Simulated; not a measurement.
Bands of YbI$_{2}$

```
Yb I
1.0
     0.00000    3.89788    3.89788
     3.89788    0.00000    3.89788
     3.89788    3.89788    0.00000
Yb I
1 2
Direct
  0.00000 0.00000 0.00000
  0.25000 0.25000 0.25000
  0.75000 0.75000 0.75000
```

Atom numbers follow the list: Yb1, I2, I3.

The cell was built from the fluorite type and relaxed in the same program, and has space group Fm-3m; it needn't be a known or the stable phase.

Semilocal functionals without a Hubbard term describe localised f shells poorly; where the shell is localised, the real material differs.

Spin–orbit coupling is left out, though it moves levels of the heavy atoms by tenths of an eV or more.

All numbers below come from an electronic-structure code, DFT, PBE, all-electron LAPW, scalar-relativistic.

Sampling and basis: a Γ-centred 9×9×9 k mesh, Fermi–Dirac smearing of 0.05 eV, basis error target 1 meV/atom, no spin polarisation.

Points in fractions of the reciprocal vectors of this cell: Γ (0, 0, 0), X (0.5, 0, 0.5), U (0.625, 0.25, 0.625), K (0.375, 0.375, 0.75), L (0.5, 0.5, 0.5), W (0.5, 0.25, 0.75). The path joins them by straight lines in the order Γ–X–U–K–Γ–L–W–X; legs that retrace an earlier one aren't tabulated. Energies are in eV from the top of the valence band.

Question: List the levels at Γ between -14 and 4.5 eV.

Answer: -13.08, -4.70 (×3), -2.68 (×3), -0.08 (×3), -0.07, -0.05 (×3), 0.78, 1.73 (×2), 3.03 (×3).

Question: List the levels at W between -14 and 4.5 eV.

Answer: -13.62 (×2), -5.56, -5.17, -3.86 (×2), -2.46, -2.19, -0.10, -0.09 (×3), -0.08 (×2), -0.01, 1.70, 2.08, 2.94 (×2), 3.73, 3.77.

Question: List the levels at X between -14 and 4.5 eV.

Answer: -13.76, -13.46, -5.79, -4.83 (×2), -2.58 (×2), -2.04, -0.11, -0.10 (×2), -0.09, -0.07 (×2), 0.00, 0.49, 2.89, 2.97, 3.55 (×2), 3.74.

Question: What is the band gap?

Answer: 0.49 eV, direct at X (0.5, 0, 0.5).

Cost: the run behind this (3 atoms in its input) needed 83 s on one thread of Arm Neoverse V1, with a peak memory of 0.47 GiB. Command: `dft run input.yaml --threads 1 --pin off --max-ram 3072MiB --backend cpu --events-out ev --progress --plain --runs-dir out`. The host was shared, and the program was a development build.
